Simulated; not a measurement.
This ScGa₅N₆ structure is the end of a relaxation. The cell was found from a structure generator's guess, not taken from experiment.

Theory: DFT PBE, scalar-relativistic, plane waves, PAW. Cutoff 420 eV, Γ-centred mesh, Gaussian smearing, no spin polarisation.

```xyz
12
Lattice="3.0452 0.0000 0.0000 0.0000 4.3633 0.0000 0.0000 0.0000 9.0888" Properties=species:S:1:pos:R:3 pbc="T T T"
Sc    0.0000    0.0000    4.5444
Ga    0.0000    0.0000    1.5037
Ga    1.5226    2.1817    2.9981
Ga    1.5226    2.1817    6.0907
Ga    0.0000    0.0000    7.5851
Ga    1.5226    2.1817    0.0000
N     0.0000    2.1817    1.5116
N     1.5226    0.0000    2.9490
N     0.0000    2.1817    4.5444
N     1.5226    0.0000    6.1397
N     0.0000    2.1817    7.5771
N     1.5226    0.0000    0.0000
```

Energies over the elements count from the elements' standard structures at the same level (N₂ as a molecule), with no fitted energy shifts.

Question: Find its symmetry and describe it.

Answer: Pmmm (No. 47), with Sc and Ga ordered on rock salt sites. Conventional cell: a = 3.045 Å, b = 4.363 Å, c = 9.089 Å. Around Sc lie 6 N at 2.18–2.21 Å, 10 Ga at 3.04–3.08 Å and 2 Sc at 3.05 Å; Ga on a site of symmetry mm2 is surrounded by 6 N at 2.10–2.18 Å, 11 Ga at 3.01–3.06 Å and 1 Sc at 3.04 Å; around Ga on a second site of symmetry mm2 lie 6 N at 2.13–2.18 Å, 8 Ga at 3.00–3.09 Å and 4 Sc at 3.08 Å; around N on a site of symmetry mm2 lie 6 Ga at 2.13–2.18 Å; 4 more sites not described.

Question: How far does it lie from the elements in energy?

Answer: −0.26 eV/atom. It lies below the elements, which doesn't yet make it stable against other compounds or structures.

Question: Is it a metal?

Answer: It can't be told: by band count a gap of 0.02 eV opens on the 12×8×4 mesh, less than the smearing, so the run treats the cell as a metal.

The last run used a 12×8×4 mesh (in the run's order of axes) for its 12-atom cell and Gaussian smearing of 0.10 eV. A structure relaxed within its symmetry needn't be a true minimum.

Wall time of the runs with 12 atoms in the input, where recorded: PBE single point (3 runs), 33 s to 2.4 min each; PBE cell relaxation (2 runs), 4.7 to 8.2 min each. They ran on one thread of Intel Xeon at 2.5 GHz (Skylake/Cascade Lake). Launch command: `dft run input.yaml --threads 1 --pin off --max-ram 2560MiB --backend cpu --events-out ev --progress --plain --runs-dir out`. This isn't a like-for-like benchmark. The hosts were shared with other jobs. The program was a development build.
